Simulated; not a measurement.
# Sr₃ScB₃O₉: 87Sr nuclear quadrupole resonance

Cell: a structure deposited in the COD, ions relaxed with PBE at fixed cell.

```cif
data_Sr3ScB3O9
_symmetry_space_group_name_H-M 'R-3:H'
_symmetry_Int_Tables_number 148
_cell_length_a 12.1350
_cell_length_b 12.1350
_cell_length_c 9.1840
_cell_angle_alpha 90.000
_cell_angle_beta 90.000
_cell_angle_gamma 120.000
loop_
_atom_site_label
_atom_site_type_symbol
_atom_site_symmetry_multiplicity
_atom_site_Wyckoff_symbol
_atom_site_fract_x
_atom_site_fract_y
_atom_site_fract_z
Sr Sr 18 f 0.7070 0.8038 0.6419
Sc7 Sc 3 b 0.0000 0.0000 0.5000
Sc8 Sc 3 a 0.0000 0.0000 0.0000
B B 18 f 0.1936 0.1370 0.7667
O15 O 18 f 0.4889 0.7009 0.5277
O21 O 18 f 0.6718 0.5984 0.5189
O27 O 18 f 0.0528 0.1652 0.3807
```

One atom of each set is listed; the run and its k-mesh use a cell of 32 atoms with edges of 7.65, 7.65, 7.65 Å.

All values are calculated (DFT, r2SCAN, plane waves and PAW, scalar-relativistic, 500 eV cutoff, Γ-centred 3×3×3 k-points, Fermi–Dirac smearing 0.02 eV), not measured.

87Sr: I = 9/2, Q = 305.0 mb (year-2017 value). Static lattice, zero field.

Q: The simulated lines lie at 2.61, 3.24, 3.93, 5.43, 5.86 MHz. What are |C_Q|, η and |V_zz| at Sr?

A: For I = 9/2 and η = 0 the lines are |C_Q|/24 times 1, 2, 3 and 4; η shifts the lowest up most. At large η the states mix, and weaker lines appear at sums of the main ones; lines under 5 % of the strongest are left out. Here |C_Q| = 33.3 MHz, η = 0.53 and |V_zz| = 4.52 × 10²¹ V/m². The calculation gives V_zz negative; the lines don't show the sign. The site has 9 O at 2.50–2.85 Å.

The largest force is 0.4 eV/Å, so the atoms aren't at the calculated equilibrium and relaxing them would move these values. Without spin–orbit coupling (the program notes it for Sr) the gradients can shift by some per cent, and by up to a factor of two, as the program warns.

Hardware: 1 thread of Arm Neoverse V2 (aarch64; 8 cores open to the job, memory cap 3.0 GiB, no GPU), a shared host with a load of 0.6 a core. Wall time 77 s, CPU time 77 s, peak memory 1.7 GiB.
